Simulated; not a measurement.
# Structures of Ca$_{3}$Ta: which is lowest?

Plane-wave DFT with scalar-relativistic PAW potentials, cutoff 420 eV, Γ-centred meshes chosen by cell and gap, Gaussian smearing with energies taken to zero width. Every cell was relaxed (cell and atoms) in a run of its own, within the symmetry of its start. Functional: PBE.

Relaxed structures (starts from databases or built by putting these elements on another compound's sites):
A. Pm-3n, 8 atoms in the computed cell, a = 6.312 Å; sites (symmetry × multiplicity) Ca -4m.2 × 6, Ta m-3. × 2; start: built
B. P6_3/mmc, 8 atoms in the computed cell, a = 7.193 Å, c = 5.526 Å; sites (symmetry × multiplicity) Ca mm2 × 6, Ta -6m2 × 2; start: built
C. Pm-3m, 4 atoms in the computed cell, a = 4.967 Å; sites (symmetry × multiplicity) Ca 4/mm.m × 3, Ta m-3m × 1; start: built

Q: Rank them by energy. Could pressure change the order?

A:
```csv
structure,group,E − E(lowest) (meV/atom),V (Å³/atom),gap on mesh (eV)
B,P6_3/mmc,0.0,30.96,0.00
C,Pm-3m,59,30.63,0.00
A,Pm-3n,80,31.43,0.00
```

B is lowest, 59 meV/atom under C. The two lowest differ in volume by under 3 %, too little for a first-order estimate of what pressure does to that pair (other pairs aren't weighed here); with rigid cells even 3 % in favour of the higher one would need about 10 GPa. Other structures may lie lower than all of these, and vibrations aren't counted.

Spin-orbit coupling is left out, which matters for the bands of heavy elements.

Cost: 3 timed runs behind this (PBE cell relaxation; inputs of 4 to 8 atoms) took 24 to 66 s of wall time each, on one thread of Arm Neoverse V2. Launch command: `dft run input.yaml --threads 1 --pin off --max-ram 2560MiB --backend cpu --events-out ev --progress --plain --runs-dir out`. The hosts were shared with other jobs. The program was a development build.
